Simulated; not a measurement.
Level of theory: DFT PBE, scalar-relativistic, plane waves, PAW. Plane waves to 420 eV, a 12×12×4 mesh through Γ for the 7-atom cell and 0.10 eV Gaussian smearing; no spin polarisation.

The zero of energy is the elements' standard structures at the same level (H₂ as a molecule); no fitted shifts are applied.

Problem. Propose a candidate for a trigonal metal made of H and Hf, with a formation energy near −0.41 eV/atom and a density near 11.59 g/cm³, in a cell of 7 atoms.

Solution. Hf₃H₄, space group P-3m1 (No. 164). Hf on a site of symmetry 3m is surrounded by 4 H at 2.09–2.17 Å and 3 Hf at 3.09 Å; Hf on a site of symmetry -3m is surrounded by 8 H at 2.03–2.04 Å; H on its first site is surrounded by 3 Hf at 2.04 Å, 1 Hf at 2.17 Å and 6 H at 2.30–2.40 Å; around H on its second site lie 4 Hf at 2.03–2.09 Å and 3 H at 2.30 Å.

Space group P-3m1 (No. 164). a = 3.290 Å, b = 3.290 Å, c = 8.245 Å, α = 90.00°, β = 90.00°, γ = 120.00°
```
atom  site  symmetry       x       y       z
  Hf    2d       3m. 0.3333  0.6667  0.6479
  Hf    1a      -3m. 0.0000  0.0000  0.0000
   H    2d       3m. 0.3333  0.6667  0.9114
   H    2c       3m. 0.0000  0.0000  0.2464
```

- Volume per atom: 11.04 Å³
- Density: 11.59 g/cm³
- Energy over the elements: −0.41 eV/atom
- Gap on the 12×12×4 mesh of the 7-atom cell: 0 eV (a metal)

The cell was found from a proposed guess, not taken from experiment. The answer needn't be unique; the calculation gave this one.

These runs have no spin–orbit coupling, which can matter for Hf. With hydrogen, zero-point motion can shift formation energies by some tens of meV/atom. A later test with randomly moved atoms came back to the same energy, though modes that don't fit the test's cell weren't probed.

Time and hardware: of two of the runs behind this (PBE cell relaxation; inputs of 7 atoms), the shorter needed 25 s of wall time and the longer 95 s, on one thread of Arm Neoverse V1. Launch command: `dft run input.yaml --threads 1 --pin off --max-ram 2560MiB --backend cpu --events-out ev --progress --plain --runs-dir out`. The hosts were shared, and the program was a development build.
